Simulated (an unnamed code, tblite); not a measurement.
SnHCF: GFN1-xTB, run from Python

These are simulated results from tblite 0.8.0, not measurements. The cell was built from a prototype and was relaxed with r2SCAN in plane waves (unnamed code). It may be hypothetical. It is a single sheet, repeated along a and b, with vacuum along c. All runs are without spin polarisation.

The sheet's in-plane cell has a = 3.605 Å, b = 3.605 Å (γ = 120.0°), and its outermost atoms lie 3.60 Å apart along the normal. C has 1 H at 1.10 Å and 3 Sn at 2.17 Å; Sn has 1 F at 1.90 Å and 3 C at 2.17 Å; H has 1 C at 1.10 Å; F has 1 Sn at 1.90 Å.

tblite solves periodic systems at the zone centre alone, so the script builds a cluster of 3×3×1 conventional cells (36 atoms), which folds in a coarse mesh of k points.

run.py reads:

```python
import json
from ase import Atoms
from ase.build import make_supercell
from ase.units import Bohr, GPa, Hartree
from tblite.interface import Calculator

atoms = Atoms(['C', 'Sn', 'H', 'F'],
              cell=[[3.60496, 0.0, -0.0], [-1.80248, 3.121987, -0.0], [-0.0, -0.0, 30.831333]],
              scaled_positions=[[0.333333, 0.666667, 0.334604], [0.666667, 0.333333, 0.315024], [0.333333, 0.666667, 0.370247], [0.666667, 0.333333, 0.253515]],
              pbc=True)
cluster = make_supercell(atoms, [[3, 0, 0], [0, 3, 0], [0, 0, 1]])
calc = Calculator('GFN1-xTB', cluster.numbers, cluster.positions / Bohr, lattice=cluster.cell[:] / Bohr, periodic=cluster.pbc)
calc.set('temperature', 0.02 / Hartree)
calc.set('max-iter', 150)
res = calc.singlepoint()
levels = res.get('orbital-energies') * Hartree
nv = round(res.get('orbital-occupations').sum() / 2)
cells = len(cluster) // len(atoms)
out = {'energy_per_cell': res.get('energy') * Hartree / cells, 'homo': levels[nv - 1], 'lumo': levels[nv],
       'stress': (-res.get('virial') * Hartree / cluster.get_volume() / GPa).tolist(), 'charges': res.get('charges')[:len(atoms)].tolist(), 'electrons': 2 * nv / cells}
json.dump(out, open('results.json', 'w'))
for key, value in out.items():
    print(key, value)
```

Command: `python run.py`.

The log:

```
------------------------------------------------------------
  cycle        total energy    energy error   density error
------------------------------------------------------------
      1     -91.44209595453  -9.1667626E+01   5.6546755E-01
      2     -91.85766286671  -4.1556691E-01   3.5043725E-01
      3     -91.86131370986  -3.6508431E-03   2.1685384E-01
      4     -92.64195661959  -7.8064291E-01   3.4909851E-02
      5     -92.64616023734  -4.2036178E-03   3.8500605E-03
      6     -92.64619059159  -3.0354249E-05   3.9664825E-03
      7     -92.64645175842  -2.6116683E-04   1.2430855E-03
      8     -92.64649317941  -4.1420992E-05   2.1494959E-04
      9     -92.64649431776  -1.1383546E-06   1.1310272E-05
     10     -92.64649432090  -3.1394904E-09   1.2218203E-06
------------------------------------------------------------

energy_per_cell -280.1155023078249
homo -12.105088986691323
lumo -10.270756418032887
stress [[-0.9612482011465797, 1.737619604158733e-05, 1.4587426462848055e-05], [1.737619604156531e-05, -0.9612284882462343, -8.352213166085532e-06], [1.4587426462872558e-05, -8.352213166040763e-06, -0.90692050355427]]
charges [-0.16724667559574202, 0.4158435541691128, 0.006119631833185269, -0.25471615420442495]
electrons 16.0
```

The cycle table is in hartree for the whole cluster, and the lines after it are in eV (the energy for one cell). The printed stress is in GPa and positive in compression, and the pressure is its mean diagonal, here averaged over the vacuum too.

GFN1-xTB gives a gap of 1.83 eV. On the same cell, plane-wave PBE (unnamed code, 12×12×1 k points and the special points) gives a gap of 1.96 eV and r2SCAN a gap of 2.28 eV; on shared hosts these took about 18 and 42 core-seconds on the 4-atom cell. Spin-orbit coupling, left out in all these runs, can cut or reorder the gap by tenths of an eV, up to about 1 eV with Pb or Bi. xTB was fitted to molecules, so gaps, charges and pressures of solids can be far off, and the gap also depends on the size of the cluster.

xTB was fitted mostly to molecules, and a small cluster samples few k points, so gaps, pressures and kinks along a curve can be far from a solid's.

No spin-orbit coupling is included; it can move band edges with weight on the heavy atoms by tenths of an eV.
